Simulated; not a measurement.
## A sheet of SnO under strain

A free-standing layer, 4 atoms in a cell of 3.933 × 3.378 Å at 90° (puckered type), 2.66 Å between its outer nuclei, built from a prototype, its stability not tested in these runs. The program: PBE+D3(BJ), PAW, 420 eV, 6×8×1 mesh. It is strained by x per cent equally along both axes, atoms relaxed; y is the tensile stress along x per length. The small cell can't ripple, as a free sheet would under compression.

```
x (%) y (N/m)
 -4.0    -0.80
 -2.0    -0.36
  0.0    -0.02
  2.0        ?
  4.0     0.39
  7.0     0.44
```

Task: Fit y = c1 x + c2 x² to the other rows, give the stiffness, and predict the missing row.

Result: Least squares on the rows shown. y = 0.1501 x − 0.01254 x². The stiffness C11 + C12 is 100 c1 = 15 N/m. At x = 2.0 the fit asked for gives 0.25 N/m. The run gave 0.20 N/m, so the fit is 0.05 N/m too high, small in itself but 4 % of the span of the series. The parabola turns at x = 6.0, between the two outer rows, which can neither show nor exclude a turn there.

Cost: 6 runs of about 11 core-minutes in all, on Intel Xeon Platinum 8375C (Ice Lake) (shared hosts).